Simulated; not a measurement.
# NaF (001) on W(100): work function and capacitance

Wanted: Δφ, ε and EOT of NaF (001) on W(100).

Program: an electronic-structure code. Level of theory: plane-wave DFT, PBE-D3(BJ), built-in PAW. Results are calculated unless marked as measured.

**1. Set-up**

The cell holds 5 atoms: 5 W. Cell: a = 3.274 Å, b = 3.274 Å, c = 24.143 Å, α = 90.0°, β = 90.0°, γ = 90.0°. Vacuum lies along c.

**2. The bare metal**

The metal alone, strained to the film's lattice, gives the work function from which the change is counted. The dipole correction removes the false field that a one-sided slab makes across the periodic vacuum, so each face gets a flat vacuum level of its own.

input.yaml reads:

```yaml
crystal:
  lattice:
    - [3.2739044, 0.0, 0.0]
    - [0.0, 3.2739044, 0.0]
    - [0.0, 0.0, 24.1434729373]
  atoms:
    - { symbol: W, position: [0.0, 0.0, 0.3727715571] }
    - { symbol: W, position: [0.5, 0.5, 0.4363857785] }
    - { symbol: W, position: [0.0, 0.0, 0.5] }
    - { symbol: W, position: [0.5, 0.5, 0.5636142215] }
    - { symbol: W, position: [0.0, 0.0, 0.6272284429] }
kpoints:
  mp_grid: { grid: [10, 10, 1] }
hamiltonian:
  xc: pbe
  dispersion: d3bj
scf:
  occupations: { method: fermi_dirac, width: 0.1 }
  convergence: { dr2_threshold: 1.0e-09 }
efield:
  axis: 3
  dipole_correction: true
  ramp_position: 0.97
  ramp_width: 0.06
relax:
  f_tol: 0.005
  max_steps: 90
  constraints: [{ sites: [0, 1] }]
output:
  write_potential: true
  write_density: true
  volumetric_format: npy
```

Started as:

```console
> dft run input.yaml --threads 4 --pin off --max-ram 12288MiB --backend cpu --events-out ev --progress --plain --runs-dir out
```

Numbers of over 12 decimals in the logs are rounded to 6 here.

What it wrote:

```text
Engine: dft, aarch64-unknown-linux-gnu
Pseudopotentials: kind: paw
Pseudopotential: W, paw, valence charge 14, recommended cutoff 420 eV (normal), W.paw
Functional definition: PBE
  parameter kappa = 0.804
  parameter beta = 0.066725
  exchange = pbe_x(kappa = kappa, mu = beta*pi^2/3)
  correlation = pbe_c(beta = beta)
Crystal: 5 atoms, lattice volume = 258.781 Å³
Basis set: ecut = 420 eV, 5113 PW (Γ), exchange–correlation on 48×48×324 points (8 copies of the dense FFT grid, shifted against one another)
Bands: 42, of which v1, the nominal top of the filled ones, is band 35 counted from 1 (34 counted from 0)
Symmetry: 8 space group operations
k-points: 21 of 100
Non-local potential: W, projectors of the file, l = 0: 3, l = 1: 2, l = 2: 2, l = 3: 1
PAW form: soft (Blöchl's): semilocal exchange-correlation on the pseudo side does not see the compensation charge
PAW one-centre angular grid: W, 590 points (default); XC on 64 Gauss nodes
Initial density: superposition of atomic densities (neutral atoms: chi_scale 0, normalization atom), corrected by the library's trained network
Initial wavefunctions: pseudopotential atomic-orbital guess
Functional: x = pbe(κ = 0.804, μ = 0.219515), c = pbe(β = 0.066725)
SCF iter   1: F=—  HF=-51920.588896 eV  |F-HF|=—  |Δ(HF+E_count)|=         —  Δρ=6.21e-3  dr2=6.52e-1  ethr=1.77e-3  p=0.000 e·Å  D=2.52e-13 V/Å  ΔV_dip=-0.00 eV  dr2_dipole=3.29e-7  V_vac-E_F(+/−)=4.37/4.37 eV  ⟨swp⟩=8.7  Hψ=4238  notcnv=0
efield: sawtooth ramp at fractional position 0.9700 (set: `efield.ramp_position`, or a place that a band, a saddle search or an elastic batch's reference lends), width 0.0600; the density the first Hamiltonian is built on has a dipole p = 0.000 e·Å; the dipole correction subtracts the counter field D = 2.52e-13 V/Å, which shifts the + side's vacuum level by -0.00 eV against the − side's; the planar-averaged density in the ramp window peaks in size at 1.6e-5 e/Å³
preconditioner: auto → LDOS  [metal: Δε(μ)=0.037 eV  Ē_g=4.029 eV  σ=0.100 eV  W_gap=0.09  n_scr=52 (ndim 8)  ℏωp=12.6 eV  f_vac=0.582  D(μ)=6.40/eV (n_scr^D=44)  β→1.0]
SCF iter   2: F=—  HF=-51920.556775 eV  |F-HF|=—  |Δ(HF+E_count)|=   3.21e-2  Δρ=4.96e-3  dr2=1.66e-1  ethr=9.31e-4  p=0.000 e·Å  D=9.70e-6 V/Å  ΔV_dip=-0.00 eV  dr2_dipole=6.17e-7  V_vac-E_F(+/−)=4.18/4.18 eV  ⟨swp⟩=2.7  Hψ=1388  notcnv=0
SCF iter   3: F=—  HF=-51920.542869 eV  |F-HF|=—  |Δ(HF+E_count)|=   1.39e-2  Δρ=1.42e-3  dr2=1.97e-2  ethr=2.37e-4  p=0.000 e·Å  D=4.28e-6 V/Å  ΔV_dip=-0.00 eV  dr2_dipole=5.40e-8  V_vac-E_F(+/−)=4.19/4.19 eV  ⟨swp⟩=2.0  Hψ=1304  notcnv=0
SCF iter   4: F=—  HF=-51920.542123 eV  |F-HF|=—  |Δ(HF+E_count)|=   7.47e-4  Δρ=3.83e-4  dr2=1.04e-3  ethr=2.81e-5  p=0.000 e·Å  D=1.29e-6 V/Å  ΔV_dip=-0.00 eV  dr2_dipole=3.13e-10  V_vac-E_F(+/−)=4.16/4.16 eV  ⟨swp⟩=2.0  Hψ=1126  notcnv=0
SCF iter   5: F=—  HF=-51920.542131 eV  |F-HF|=—  |Δ(HF+E_count)|=   8.58e-6  Δρ=1.56e-4  dr2=6.03e-5  ethr=1.48e-6  p=0.000 e·Å  D=6.10e-7 V/Å  ΔV_dip=-0.00 eV  dr2_dipole=1.53e-10  V_vac-E_F(+/−)=4.14/4.14 eV  ⟨swp⟩=2.4  Hψ=1239  notcnv=0
SCF iter   6: F=—  HF=-51920.542210 eV  |F-HF|=—  |Δ(HF+E_count)|=   7.87e-5  Δρ=4.44e-5  dr2=5.79e-6  ethr=8.61e-8  p=0.000 e·Å  D=2.98e-7 V/Å  ΔV_dip=-0.00 eV  dr2_dipole=5.86e-11  V_vac-E_F(+/−)=4.13/4.13 eV  ⟨swp⟩=3.3  Hψ=1699  notcnv=0
SCF iter   7: F=—  HF=-51920.542519 eV  |F-HF|=—  |Δ(HF+E_count)|=   3.09e-4  Δρ=1.11e-5  dr2=2.65e-7  ethr=8.27e-9  p=0.000 e·Å  D=2.29e-7 V/Å  ΔV_dip=-0.00 eV  dr2_dipole=8.54e-13  V_vac-E_F(+/−)=4.13/4.13 eV  ⟨swp⟩=2.1  Hψ=1255  notcnv=0
SCF iter   8: F=—  HF=-51920.542519 eV  |F-HF|=—  |Δ(HF+E_count)|=   5.61e-7  Δρ=2.40e-6  dr2=3.07e-8  ethr=3.78e-10  p=0.000 e·Å  D=1.38e-7 V/Å  ΔV_dip=-0.00 eV  dr2_dipole=3.16e-13  V_vac-E_F(+/−)=4.13/4.13 eV  ⟨swp⟩=3.4  Hψ=1874  notcnv=0
SCF iter   9: F=—  HF=-51920.542519 eV  |F-HF|=—  |Δ(HF+E_count)|=   3.86e-8  Δρ=6.58e-7  dr2=1.19e-9  ethr=4.39e-11  p=0.000 e·Å  D=6.85e-8 V/Å  ΔV_dip=-0.00 eV  dr2_dipole=3.24e-12  V_vac-E_F(+/−)=4.13/4.13 eV  ⟨swp⟩=2.9  Hψ=1649  notcnv=0
SCF iter  10: F=-51920.542519 eV  HF=-51920.542519 eV  |F-HF|=2.91e-10  |Δ(HF+E_count)|=   4.29e-9  Δρ=1.90e-7  dr2=3.10e-10  ethr=1.43e-12  p=0.000 e·Å  D=3.54e-8 V/Å  ΔV_dip=-0.00 eV  dr2_dipole=1.14e-13  V_vac-E_F(+/−)=4.13/4.13 eV  ⟨swp⟩=10.3  Hψ=5911  notcnv=0
WARN: dispersion: an atom stands within reach of a switch of its C6 between two reference coordination numbers of its element: through that C6 alone, e_disp changes by 0.025 eV or more while the distances to its neighbours run over a stretch of 0.05 Å that contains this geometry (sites counted from 0 in the run's list of atoms or, in a supercell that it derives, in that cell's: here a list of 5) — site 0 (W): coordination number 6.702 (about 6.32 to 7.08 with every neighbour 0.05 Å farther or nearer), switch near 6.422 between the references 10.915 (weight 1.00) and 1.929 (weight 0.00), e_disp changing by some 0.13 eV; [rest of the remark cut]
SCF 1 converged in 10 iterations: F = -51920.542519 eV  dr2 = 3.10e-10
  greatest PAW one-centre occupation: 1.000 electrons in one spin orbital (limit 2), on the W atom at site 1 (counted from 0), in its partial waves of l = 0
relax step   1: F+E_penalty+E_count = -51920.54251945 eV  Δ(F+E_penalty+E_count) = +0.000e0 eV  max|allowed force component| = 2.112e0 eV/Å  Δτ_max = 0.0000 Å  (10 SCF iters, accepted)
Initial density: handed on by an earlier stage of this run
Initial wavefunctions: those handed on with the density
SCF iter   1: F=—  HF=-51920.726399 eV  |F-HF|=—  |Δ(HF+E_count)|=         —  Δρ=1.28e-2  dr2=3.56e0  ethr=3.10e-3  p=0.000 e·Å  D=4.39e-7 V/Å  ΔV_dip=-0.00 eV  dr2_dipole=1.05e0  V_vac-E_F(+/−)=4.17/4.17 eV  ⟨swp⟩=6.5  Hψ=2748  notcnv=0
efield: sawtooth ramp at fractional position 0.9700 (set: `efield.ramp_position`, or a place that a band, a saddle search or an elastic batch's reference lends), width 0.0600; the density the first Hamiltonian is built on has a dipole p = 0.000 e·Å; the dipole correction subtracts the counter field D = 4.39e-7 V/Å, which shifts the + side's vacuum level by -0.00 eV against the − side's; the planar-averaged density in the ramp window peaks in size at 9.5e-7 e/Å³
preconditioner: auto → LDOS  [metal: Δε(μ)=0.035 eV  Ē_g=4.157 eV  σ=0.100 eV  W_gap=0.09  n_scr=52 (ndim 8)  ℏωp=12.6 eV  f_vac=0.592  D(μ)=6.22/eV (n_scr^D=44)  β→1.0]
[...]
WARN: dispersion: an atom stands within reach of a switch of its C6 between two reference coordination numbers of its element: through that C6 alone, e_disp changes by 0.025 eV or more while the distances to its neighbours run over a stretch of 0.05 Å that contains this geometry (sites counted from 0 in the run's list of atoms or, in a supercell that it derives, in that cell's: here a list of 5) — site 0 (W): coordination number 6.771 (about 6.40 to 7.14 with every neighbour 0.05 Å farther or nearer), switch near 6.422 between the references 10.915 (weight 1.00) and 1.929 (weight 0.00), e_disp changing by some 0.11 eV. [rest of the remark cut]
SCF 3 converged in 10 iterations: F = -51920.768518 eV  dr2 = 7.17e-10
relax step   3: F+E_penalty+E_count = -51920.76851799 eV  Δ(F+E_penalty+E_count) = -1.433e-1 eV  max|allowed force component| = 3.859e-1 eV/Å  Δτ_max = 0.1786 Å  (10 SCF iters, accepted)
[...]
relax step   4: F+E_penalty+E_count = -51920.78770337 eV  Δ(F+E_penalty+E_count) = -1.919e-2 eV  max|allowed force component| = 1.299e-1 eV/Å  Δτ_max = 0.0961 Å  (11 SCF iters, accepted)
[...]
relax step   5: F+E_penalty+E_count = -51920.78854584 eV  Δ(F+E_penalty+E_count) = -8.425e-4 eV  max|allowed force component| = 2.134e-2 eV/Å  Δτ_max = 0.0169 Å  (9 SCF iters, accepted)
SCF iter   1: F=—  HF=-51920.788237 eV  |F-HF|=—  |Δ(HF+E_count)|=         —  Δρ=5.94e-5  dr2=6.09e-5  ethr=7.33e-7  p=0.003 e·Å  D=2.38e-3 V/Å  ΔV_dip=-0.06 eV  dr2_dipole=1.81e-5  V_vac-E_F(+/−)=4.08/4.13 eV  ⟨swp⟩=2.0  Hψ=1362  notcnv=0
efield: sawtooth ramp at fractional position 0.9700 (set: `efield.ramp_position`, or a place that a band, a saddle search or an elastic batch's reference lends), width 0.0600; the density the first Hamiltonian is built on has a dipole p = 0.003 e·Å; the dipole correction subtracts the counter field D = 2.38e-3 V/Å, which shifts the + side's vacuum level by -0.06 eV against the − side's; the planar-averaged density in the ramp window peaks in size at 1.6e-6 e/Å³
preconditioner: auto → LDOS  [metal: Δε(μ)=0.047 eV  Ē_g=4.107 eV  σ=0.100 eV  W_gap=0.12  n_scr=52 (ndim 8)  ℏωp=12.6 eV  f_vac=0.590  D(μ)=6.19/eV (n_scr^D=42)  β→1.0]
SCF iter   2: F=—  HF=-51920.788271 eV  |F-HF|=—  |Δ(HF+E_count)|=   3.39e-5  Δρ=1.83e-5  dr2=3.67e-6  ethr=8.70e-8  p=0.003 e·Å  D=2.37e-3 V/Å  ΔV_dip=-0.06 eV  dr2_dipole=9.91e-9  V_vac-E_F(+/−)=4.08/4.13 eV  ⟨swp⟩=1.6  Hψ=1119  notcnv=0
SCF iter   3: F=—  HF=-51920.788562 eV  |F-HF|=—  |Δ(HF+E_count)|=   2.91e-4  Δρ=8.41e-6  dr2=7.71e-7  ethr=5.24e-9  p=0.003 e·Å  D=2.40e-3 V/Å  ΔV_dip=-0.06 eV  dr2_dipole=1.20e-10  V_vac-E_F(+/−)=4.08/4.13 eV  ⟨swp⟩=2.8  Hψ=1475  notcnv=0
SCF iter   4: F=—  HF=-51920.788562 eV  |F-HF|=—  |Δ(HF+E_count)|=   1.32e-8  Δρ=1.69e-6  dr2=1.73e-8  ethr=1.10e-9  p=0.003 e·Å  D=2.39e-3 V/Å  ΔV_dip=-0.06 eV  dr2_dipole=1.04e-9  V_vac-E_F(+/−)=4.08/4.13 eV  ⟨swp⟩=2.0  Hψ=1156  notcnv=0
SCF iter   5: F=—  HF=-51920.788562 eV  |F-HF|=—  |Δ(HF+E_count)|=   1.34e-8  Δρ=5.99e-7  dr2=1.65e-9  ethr=2.47e-11  p=0.003 e·Å  D=2.39e-3 V/Å  ΔV_dip=-0.06 eV  dr2_dipole=1.05e-12  V_vac-E_F(+/−)=4.08/4.13 eV  ⟨swp⟩=2.7  Hψ=1646  notcnv=0
SCF iter   6: F=-51920.788562 eV  HF=-51920.788562 eV  |F-HF|=2.18e-11  |Δ(HF+E_count)|=   3.93e-9  Δρ=2.05e-7  dr2=3.00e-10  ethr=1.43e-12  p=0.003 e·Å  D=2.39e-3 V/Å  ΔV_dip=-0.06 eV  dr2_dipole=5.22e-11  V_vac-E_F(+/−)=4.08/4.13 eV  ⟨swp⟩=9.9  Hψ=5867  notcnv=0
WARN: dispersion: an atom stands within reach of a switch of its C6 between two reference coordination numbers of its element: through that C6 alone, e_disp changes by 0.025 eV or more while the distances to its neighbours run over a stretch of 0.05 Å that contains this geometry (sites counted from 0 in the run's list of atoms or, in a supercell that it derives, in that cell's: here a list of 5) — site 0 (W): coordination number 6.736 (about 6.36 to 7.11 with every neighbour 0.05 Å farther or nearer), switch near 6.422 between the references 10.915 (weight 1.00) and 1.929 (weight 0.00), e_disp changing by some 0.12 eV. [rest of the remark cut]
SCF 6 converged in 6 iterations: F = -51920.788562 eV  dr2 = 3.00e-10
relax step   6: F+E_penalty+E_count = -51920.78856234 eV  Δ(F+E_penalty+E_count) = -1.649e-5 eV  max|allowed force component| = 1.064e-4 eV/Å  Δτ_max = 0.0010 Å  (6 SCF iters, accepted)
NSCF: frozen V_eff on 21 k-points
the band table was solved once a step of the walk had ended and its energy, with any forces and stress, was formed, with the checks that follow a solve (4233 applications of the Hamiltonian). They found nothing against the state; the energy, forces and stress were not computed again (output.eigenvalues in the input reference)
WARN: The output density's exchange-correlation potential varies sharply where the density is thin. Do not read a vacuum level from v_tot or v_xc, or from such a field of the output density. On a cell that repeats whose density bears no net charge and no dipole along the vacuum's axis use v_es (v_loc + v_h of the components); under efield.dipole_correction with no amplitude use v_es + v_field, which holds any externa [...]
SCF converged after 6 iterations
Free energy (F): -51920.788562 eV
Harris-Foulkes:  -51920.788562 eV  (|F-HF|=2.18e-11)
Internal energy: -51920.587623 eV  (E = F + TS)
E sigma→0 (E₀):  -51920.688093 eV
Entropy (-TS):   -0.200939 eV (-40.188 meV/atom)
Fermi energy:    4.153546 eV
Dipole field:    D = 0.002386 V/Å  (p = 0.003412 e·Å, saw-weighted, corrected)
Work function:   Φ+ = 4.0755 eV   Φ− = 4.1331 eV
Levels:          The Fermi level and band energies are counted from a zero that moves with the ramp; work functions are not
--- Per-component energies (eV) ---
  E_band       = -1677.575033
  E_kinetic    = 2232.449693
  E_local      = -82309.867436  (includes V_loc(G=0)·N_el)
  E_nonlocal   = 7.949873
  E_hartree    = 40098.717641
  E_xc         = -1324.791482
  E_vxc        = -1180.866187  (∫ρ·V_xc dr)
  E_paw        = -42812.483373  (= ΣΔE_a)
  E_vpaw       = -624.681315  (= ΣTr[D̂ρ^β])
  E_aug_tail   = -0.000301  (compensation charges beyond the density's cutoff)
  E_efield     = 0.000004  (sawtooth field / dipole correction)
  E_vefield    = 0.005479  (∫n·V_field dr)
  E_ewald      = 32189.668087
  E_disp       = -2.230330  (pairwise vdW)
  E_smearing   = -0.200939  (= −TS)
  E_closure    = -0.000000  (closes the sum)
  Σ components = -51920.788562   (vs F -51920.788562, Δ=0.00e0)
--- Forces (eV/Å), atoms counted from 1 ---
  atom   1  W      0.00000000     0.00000000     1.86108149
  atom   2  W     -0.00000000     0.00000000    -1.86103532
  atom   3  W      0.00000000     0.00000000    -0.00006397
  atom   4  W      0.00000000     0.00000000    -0.00008568
  atom   5  W     -0.00000000     0.00000000     0.00010642
  max |Σ_I F_I| component: 2.94e-6 eV/Å
--- Band table (eV; the first three rows and the last of 21) ---
  k-point 0: bands = [... 31 lower, 3.4753, 3.4753, 3.7100, 3.8685, 4.0013, 4.0670, 4.0670, 4.5696, ... 3 higher]
  k-point 1: bands = [... 31 lower, 3.3466, 3.5938, 3.7405, 3.8372, 3.9848, 4.4495, 4.4562, 4.8858, ... 3 higher]
  k-point 2: bands = [... 31 lower, 2.9069, 3.2750, 3.5871, 3.7255, 4.5218, 4.7371, 4.9912, 5.0232, ... 3 higher]
  k-point 20: bands = [... 31 lower, 2.9113, 2.9113, 5.3095, 5.5707, 5.5707, 5.7223, 5.9564, 6.1535, ... 3 higher]
--- Relaxed structure (6 steps of the walk, 6 accepted, 0 SCFs on fresh bases) ---
  F+E_penalty+E_count = -51920.78856234 eV   max|allowed force component| = 1.064e-4 eV/Å
  atoms:
    - { symbol: W, position: [0.0, 0.0, 0.372772] }
    - { symbol: W, position: [0.5, 0.5, 0.436386] }
    - { symbol: W, position: [0, 0.0, 0.498703] }
    - { symbol: W, position: [0.5, 0.5, 0.565464] }
    - { symbol: W, position: [0, 0.0, 0.619892] }
```

Elapsed: 33 s, on 4 threads of Arm Neoverse V1, shared host; peak memory 0.63 GiB; 2.1 min of CPU time.

Step by step:

```
step  energy less that of the first step (eV)  largest force component (eV/Å)
   1                                   0.0000                          2.1118
   2                                  -0.0827                          1.9764
   3                                  -0.2260                          0.3859
   4                                  -0.2452                          0.1299
   5                                  -0.2460                          0.0213
   6                                  -0.2460                          0.0001
```

The run keeps the 8 symmetry operations that it works with, so distortions that break them were not tested.

The atoms that moved most (Å):

```csv
atom,dx,dy,dz,length
W5,0.000,0.000,-0.177,0.177
W4,0.000,0.000,0.045,0.045
W3,0.000,0.000,-0.031,0.031
```

Final coordinates:

```xyz
5
Lattice="3.2739 0.0000 0.0000 0.0000 3.2739 0.0000 0.0000 0.0000 24.1435" Properties=species:S:1:pos:R:3
W     0.0000    0.0000    9.0000
W     1.6370    1.6370   10.5359
W     0.0000    0.0000   12.0404
W     1.6370    1.6370   13.6523
W     0.0000    0.0000   14.9664
```

Numbers from this step:

| Property | Result |
| --- | --- |
| energy at zero smearing | -51920.6881 eV |
| work function, upper face | 4.076 eV |
| work function, lower face | 4.133 eV |
| dipole along the normal | 0.003412 e·Å |
| step between the vacuum levels | -0.05761 eV |

Running mean over 1.536 and then 2.315 Å of the planar mean; the ramp of the sawtooth is left out. Table of electron's electrostatic potential energy less the Fermi level by z:

```
z (Å)  electron's electrostatic potential energy less the Fermi level (eV)
    3                                                                 4.13
    4                                                                 4.13
    5                                                                 4.11
    6                                                                 3.92
    7                                                                 2.34
    8                                                                -2.91
    9                                                                -8.82
   10                                                                -11.7
   11                                                                -12.1
   12                                                                -11.9
   13                                                                -12.1
   14                                                                -12.6
   15                                                                -9.73
   16                                                                -2.91
   17                                                                 2.42
   18                                                                 3.89
   19                                                                 4.05
   20                                                                 4.07
   21                                                                 4.08
```

The relaxation took 6 steps and lowered the energy by 0.25 eV; the largest force on the free atoms ends at 1.1e-4 eV/Å.

The work function of the upper face is 4.08 eV.

[end of part 1 of 6]

[Logs are printed without paths, hosts, clocks, repeated set-up lines and the standing remarks that a program may print on its own settings, such as how far it seeks lower states.]

[Hosts, paths, dates, database ids (printed as entryN), source tags and the programs' standing remarks are cut or masked in the printed files.]

[Maps of the electrostatic potential energy from the program leave out the sawtooth potential of an applied field or a dipole correction, so their vacuum need not be flat; planar profiles and work functions include it.]
